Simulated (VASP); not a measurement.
# B₂: convergence, zero-field splitting by spin-spin coupling

B₂, molecule in box, 2 atoms in the cell. PBE, spin-spin zero-field splitting; PAW potentials B (PBE set). VASP 6.6.1.

Wanted: D within 1 %.

Spin moment (muB): 2.

The series start from PRECFOCK: Accurate; Cutoff (eV): 430; Vacuum (Å): 8. Each series keeps the choices made before it, and each single choice may use up half of a tolerance. Times cover all steps of a run.

## PRECFOCK

| PRECFOCK | D (MHz) | Time (s) |
|---|---|---|
| Accurate | 7477 | 18 |
| Normal | 7477 | 18 |
| Fast | 7471 | 17 |

Chosen: Accurate; no other choice that stays within half of the tolerance saves 30 % of the time.

## Cutoff (eV)

| Cutoff (eV) | D (MHz) | Time (s) |
|---|---|---|
| 300 | 7435 | 12 |
| 360 | 7472 | 16 |
| 430 | 7477 | 18 |
| 520 | 7476 | 29 |
| 700 (reference) | 7478 | 45 |

Chosen: 360, the loosest value from which every tighter one stays within half of the tolerance.

## Vacuum (Å)

| Vacuum (Å) | D (MHz) | Time (s) |
|---|---|---|
| 6 | 7922 | 7.1 |
| 8 | 7472 | 16 |
| 10 | 7360 | 27 |
| 12 | 7322 | 64 |
| 15 (reference) | 7302 | 109 |

Chosen: 12.

## All choices together

| Input | D (MHz) | Time (s) |
|---|---|---|
| default cutoff and precision without LASPH, at the starting vacuum (naive) | 7555 | 5.7 |
| chosen settings | 7322 | 64 |
| reference settings throughout | 7308 | 368 |

The tolerance is met.

The naive input against the chosen one: PREC left to the program instead of Accurate; ENCUT left to the program instead of 360; LASPH left to the program instead of yes.

## The input

INCAR.step1:
```
SYSTEM = B
ALGO = Normal
EDIFF = 1E-6
EDIFFG = -0.01
ENCUT = 360
GGA = PE
IBRION = 2
ISMEAR = 0
ISPIN = 2
ISYM = 0
LASPH = .True.
LCHARG = .False.
LMAXMIX = 4
LORBIT = 11
LREAL = .False.
LWAVE = .True.
MAGMOM = 1 1
NBANDS = 9
NELM = 200
NSW = 40
NUPDOWN = 2
PREC = Accurate
SIGMA = 0.01
```

INCAR.step2:
```
SYSTEM = B
ALGO = Normal
EDIFF = 1E-7
ENCUT = 360
GGA = PE
ISMEAR = 0
ISPIN = 2
ISTART = 1
ISYM = 3
LASPH = .True.
LCHARG = .False.
LDMATRIX = .True.
LMAXMIX = 4
LORBIT = 11
LREAL = .False.
LWAVE = .False.
MAGMOM = 1 1
NBANDS = 9
NELM = 200
NUPDOWN = 2
PREC = Accurate
PRECFOCK = Accurate
SIGMA = 0.01
```

KPOINTS:
```
k-points
0
Gamma
  1 1 1
```

POSCAR.step1:
```
B
1.0
   12.0000000000      0.0000000000      0.0000000000
    0.0000000000     12.3000000000      0.0000000000
    0.0000000000      0.0000000000     14.2200000000
B
2
Direct
    0.5000000000      0.5000000000      0.4430379700
    0.5000000000      0.5000000000      0.5569620300
```

Commands (each step's output is kept before the next begins):
```
cat potpaw_PBE.64/B/POTCAR > POTCAR
cp INCAR.step1 INCAR
cp POSCAR.step1 POSCAR
mpirun -np 4 vasp_std > vasp.out
cp CONTCAR POSCAR
cp INCAR.step2 INCAR
mpirun -np 4 vasp_std > vasp.out
```

Limits: The spin-orbit part of D isn't included; images across the vacuum add a share that falls as the box grows.

The chosen input took VASP 6.6.1 64 s on 4 cores (AMD EPYC 9R45 (Zen 5)), a shared host.
